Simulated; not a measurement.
Level of theory: DFT PBE, scalar-relativistic, plane waves, PAW. All cells share a 420 eV cutoff and Γ-centred k meshes spaced about 0.3 Å⁻¹ or finer (0.25 for metals, 2π included). No spin polarisation.

A search over trial structures of Ir4Pt gave this relaxed cell.

Space group P-3m1 (No. 164). a = 2.756 Å, b = 2.756 Å, c = 11.204 Å, α = 90.00°, β = 90.00°, γ = 120.00°
| atom | site | symmetry | x | y | z |
| --- | --- | --- | --- | --- | --- |
| Ir | 2d | 3m. | 0.3333 | 0.6667 | 0.7958 |
| Ir | 2d | 3m. | 0.3333 | 0.6667 | 0.3998 |
| Pt | 1a | -3m. | 0.0000 | 0.0000 | 0.0000 |

Problem. Is this structure dynamically stable?

Solution. As far as tested, yes. The phonons on a 3×3×1 q mesh of the computed 5-atom cell show no imaginary mode. (Phonon run: 12×12×4 k mesh, Gaussian smearing of 0.10 eV.) After random moves of the atoms it relaxes back. The optical modes at Γ run from 55 to 188 cm⁻¹. Ir on its first site has 9 Ir at 2.71–2.76 Å and 3 Pt at 2.79 Å; Ir on its second site is surrounded by 12 Ir at 2.71–2.76 Å; around Pt lie 6 Pt at 2.76 Å and 6 Ir at 2.79 Å. The phonon run warned that its eigensolver hadn't fully converged.

Spin–orbit coupling, which can matter for Ir and Pt, is left out. The cell is a metal run without spin; a magnetic state may lie lower. Phonons of metals hang on the k mesh and the smearing.

Wall-clock times, where recorded: PBE cell relaxation (5 atoms), 52 s on one thread; PBE phonon run, 8.5 min on 3 threads. They ran on Intel Xeon Platinum 8488C (Sapphire Rapids). This isn't a like-for-like benchmark. The hosts were shared, so the times are rough. The program was a development build.
